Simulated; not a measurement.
Theory: DFT PBE, scalar-relativistic, plane waves, PAW. All cells share a 420 eV cutoff and Γ-centred k meshes spaced at most about 0.3 Å⁻¹ (about 0.25 or finer for metals, 2π included). No spin polarisation.

All energies are static (0 K, no zero-point motion).

**Question.** Order these relaxed structures of SnGe₂ by energy, lowest first, with the energy over the lowest of them.
A.

Space group R-3m:H (No. 166). a = 5.244 Å, b = 5.244 Å, c = 8.443 Å, α = 90.00°, β = 90.00°, γ = 120.00°
```csv
atom,site,symmetry,x,y,z
Sn,3a,-3m,0.0000,0.0000,0.0000
Ge,6c,3m,0.3333,0.6667,0.0099
```

B.

Space group P6/mmm (No. 191). a = 4.939 Å, b = 4.939 Å, c = 3.146 Å, α = 90.00°, β = 90.00°, γ = 120.00°
```json
{"atom": "Sn", "site": "1a", "symmetry": "6/mmm", "x": "0.0000", "y": "0.0000", "z": "0.0000"}
{"atom": "Ge", "site": "2d", "symmetry": "-6m2", "x": "0.3333", "y": "0.6667", "z": "0.5000"}
```

C.

Space group P-3m1 (No. 164). a = 3.238 Å, b = 3.238 Å, c = 7.539 Å, α = 90.00°, β = 90.00°, γ = 120.00°
| atom | site | symmetry | x | y | z |
| --- | --- | --- | --- | --- | --- |
| Sn | 1b | -3m. | 0.0000 | 0.0000 | 0.5000 |
| Ge | 2d | 3m. | 0.6667 | 0.3333 | 0.8613 |

**Answer.** A (0 meV/atom), B (54 meV/atom), C (68 meV/atom). Counting Ge atoms around Sn (those within 1.25 times the shortest such distance or 1.15 times the sum of covalent radii, 1.27 where that leaves under three; the shortest distance is added where it exceeds 1.18 times the sum of covalent radii): A has Sn 8; B has Sn 12 from 3.3 Å; C has Sn 6 from 3.3 Å. All come from invented guesses. Shaken at random and relaxed again, C falls into a cell with space group P2_1/m (No. 11), 70 meV/atom lower, so it is a saddle point or a shallow minimum. The lowest form computed isn't among them: it has Sn and Ge ordered on diamond sites, space group P-3m1 (No. 164), 28.0 Å³/atom and lies 154 meV/atom below the best shown. Even the lowest of the cells shown lies +0.19 eV/atom against the elements.

For metals, differences of a few meV/atom aren't resolved. Cells without such a test can be saddle points. Some candidate types were left out of the draw beforehand, so a known form may be missing.
